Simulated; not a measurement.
Free-standing sheet of LaI$_{2}$, relaxed with PBE+D3(BJ):

```yaml
crystal:
  lattice:
    - [4.24688, 0.00000, 0.00000]
    - [-2.12344, 3.67790, 0.00000]
    - [0.00000, 0.00000, 32.00000]
  periodic: [true, true, false]
  atoms:
    - { symbol: La, position: [0.00000, 0.00000, 0.50000] }
    - { symbol: I, position: [0.33333, 0.66667, 0.56646] }
    - { symbol: I, position: [0.33333, 0.66667, 0.43354] }
```

All runs: unnamed code, plane waves and PAW. First level: PBE+D3(BJ), scalar-relativistic. Plane waves to 420 eV, a k mesh through Γ of 9×9×1 on the computed 3-atom cell and Gaussian smearing (0.02 eV); collinear spin with starting moments 0.4 0.0 0.0 μB. No periodic images along c.

```
Band gap on the sampled k points                  : 0.36 eV
Least direct gap                                  : 0.79 eV
Ionisation potential from the Kohn-Sham band edge : 3.91 eV
Electron affinity from the Kohn-Sham band edge    : 3.56 eV
Nature of the gap                                 : between opposite spins; within one spin it is 0.65 eV (up) and 3.21 eV (down) at most
Moment                                            : 1.00 μB per cell
```

Problem. What does PBE+D3(BJ) with spin-orbit coupling give at the same atoms (9×9×1 mesh, 420 eV, moments along c)?

Solution. Band gap on the sampled k points 0.33 eV; least direct gap 0.79 eV; ionisation potential from the Kohn-Sham band edge 3.87 eV; electron affinity from the Kohn-Sham band edge 3.54 eV.

The easy axis wasn't searched, and levels with spin-orbit coupling depend on the moments' direction.

Empty f levels come out too low without a Hubbard U and can form the conduction band's edge or flat bands above it. The sheet is a generated trial structure of the 1H type, which may not exist. Gaps are read on the k points sampled, so a band crossing between them can be missed.

Spin-orbit coupling narrows the gap by 0.02 eV: against the vacuum the valence top moves by +0.04 eV and the conduction bottom by +0.02 eV.

Wall time of the runs with 3 atoms in the input: PBE+D3(BJ) single point, 38 s; PBE+D3(BJ) single point with spin-orbit coupling, 1.9 min. They ran on 4 threads of Intel Xeon Platinum 8559C (Emerald Rapids). Launch command: `dft run input.yaml --threads 4 --pin off --max-ram 10240MiB --backend cpu --events-out ev --progress --plain --runs-dir out`. The times give a sense of scale, and aren't a controlled comparison. The hosts were shared, and the program was a development build.
